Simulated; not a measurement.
This is a field-response calculation (clamped ions) with the program on BaO built on the rocksalt prototype; the level of theory is r2SCAN. The cell was relaxed with r2SCAN and then strained (epitaxial +1.0 % in the xy plane, free normal strain -0.71 %), with the atoms relaxed again with r2SCAN; k points keep the names of the unstrained zone.

The input:
```yaml
crystal:
  lattice:
    - [0.0, 2.7996621084, 2.7523322873]
    - [2.7996621084, 0.0, 2.7523322873]
    - [2.7996621084, 2.7996621084, 0.0]
  atoms:
    - { symbol: Ba, position: [0.0, 0.0, 0.0] }
    - { symbol: O, position: [0.5, 0.5, 0.5] }
kpoints:
  mp_grid: { grid: [6, 6, 6] }
hamiltonian:
  xc: r2scan
scf:
  occupations: { method: fixed }
dielectric: {}
```

Command: `dft run input.yaml --threads 2 --pin off --max-ram 29491MiB --backend cpu --events-out ev --progress --plain --runs-dir out`. Wall time 34 s on 2 threads of AMD EPYC 7R13 Processor (Zen 3), on a shared host, load about 0.6 per core; peak host memory 0.92 GiB.

The output, standing remarks left out:
```
Functional definition: r2SCAN
  parameter k0 = 0.174
  parameter k1 = 0.065
  parameter a1 = 4.9479
  exchange = r2scan_x(k0 = k0, k1 = k1, a1 = a1)
  correlation = r2scan_c
Crystal: 2 atoms, lattice volume = 43.146 Å³
Basis set: ecut = 500 eV, 1099 PW (Γ)
Bands: 12, of which v1, the nominal top of the filled ones, is band 8 counted from 1 (7 counted from 0)
Symmetry: 16 space group operations
k-points: 68 of 216 (irreducible under 2 space group operations, time reversal used)
preconditioner: auto → none  [insulator: Δε(μ)=2.543 eV  ℏωp=21.2 eV]
SCF 1 converged in 9 iterations: F = -6535.958267 eV  dr2 = 9.37e-13
SCF 1 converged in 4 iterations: F = -6535.956666 eV  dr2 = 1.92e-9
Free energy (F): -6535.958267 eV
Fermi energy:    8.209354 eV
--- Per-component energies (eV) ---
  E_band       = -27.160837
  E_kinetic    = 345.631343
  E_local      = -569.371079
  E_nonlocal   = 103.111782
  E_hartree    = 203.338853
  E_xc         = -232.365895
  E_vxc        = -256.123627
  E_paw        = -5410.982296
  E_vpaw       = -71.426830
  E_vtau       = 14.338865
  E_ewald      = -975.360437
  E_core_change = 0.038475
--- Dielectric response (ions clamped): 3 representative field directions + reference, inside a basis on a mesh of 216 k-points ---
  ε∞ (high-frequency dielectric tensor):
        3.855883     0.000000     0.000000
        0.000000     3.855883     0.000000
        0.000000     0.000000     3.899186
  Born effective charges Z* (e; rows j = field, columns β = displacement):
    site 0:
         2.66490    0.00000    0.00000
         0.00000    2.66490    0.00000
         0.00000    0.00000    2.76736
    site 1:
        -2.66490    0.00000    0.00000
         0.00000   -2.66490    0.00000
         0.00000    0.00000   -2.76736
  ε∞ is read to err by 1.0e-2, Z* by 1.1e-2 e
```

The clamped-ion dielectric constant comes out as 3.86 along x and y, 3.90 along z. Born charges, averaged over directions: Ba +2.70, O -2.70 e.

No spin polarisation and no zero-point or thermal motion.
